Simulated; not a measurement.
The calculation used DFT PBE, scalar-relativistic, plane waves, PAW. All cells share a 420 eV cutoff and Γ-centred k meshes spaced at most about 0.3 Å⁻¹ (about 0.25 or finer for metals, 2π included). No spin polarisation in the final relaxations.

Each of these unrelaxed guesses is relaxed in cell and atoms within its symmetry. A guess keeps its type if space group and coordination stay and the shape of the cell changes little (axis ratios within about 15 %, angles within 6°); the volume may change.

1. ZnSe

```
Zn Se
1.0
     3.77250    0.00000    0.00000
    -1.88625    3.26708    0.00000
     0.00000    0.00000    8.48001
Zn Se
3 3
Direct
  0.00000 0.50000 0.33333
  0.50000 0.00000 0.00000
  0.50000 0.50000 0.66667
  0.50000 0.50000 0.16667
  0.00000 0.50000 0.83333
  0.50000 0.00000 0.50000
```

2. AlN

```
Al N
1.0
     2.09298   -1.55754    0.00000
     2.09298    1.55754    0.00000
    -1.55840    0.00000    4.47759
Al N
2 2
Direct
  0.49011 0.82239 0.64647
  0.82239 0.49011 0.14647
  0.17761 0.50989 0.85353
  0.50989 0.17761 0.35353
```

3. Al4N

```
Al N
1.0
     2.56122   -1.81188    0.00000
     2.56122    1.81188    0.00000
    -1.33058    0.00000    3.89596
Al N
4 1
Cartesian
  -0.0647 0.0000 2.5519
  3.8566 0.0000 1.3441
  2.5016 0.0000 2.6298
  1.2902 0.0000 1.2662
  2.5612 0.0000 0.0000
```

Q: Which guesses survive the relaxation?

A: Guess 1 keeps its type.

| guess | kept | start group | end group | V start (Å³/atom) | V end | b/a and c/a, end over start | nearest neighbours start | nearest neighbours end |
| --- | --- | --- | --- | --- | --- | --- | --- | --- |
| 1 | yes | P6_422 | P6_422 | 17.4 | 21.3 | 1.00, 1.01 | Se 4, Zn 4 | Se 4, Zn 4 |
| 2 | no | Cc | Fm-3m | 7.3 | 8.4 | - | Al 5, N 5 | Al 6, N 6 |
| 3 | no | C2/m | I4/m | 7.2 | 15.5 | - | Al 5, N 4 | Al 1, N 4 |

Neighbours count within 15 % of an atom's shortest distance; end groups are read at 0.02 Å (0.05 Å in metals).

Cells relaxed within their symmetry can be saddle points.

Timing: 3 of the runs behind this (PBE cell relaxation; inputs of 2 to 6 atoms) needed 7.5 s to 4 min of wall time each, on one thread of Intel Xeon at 2.5 GHz (Skylake/Cascade Lake). Launch command: `dft run input.yaml --threads 1 --pin off --max-ram 2560MiB --backend cpu --events-out ev --progress --plain --runs-dir out`. The hosts were shared, and the program was a development build.
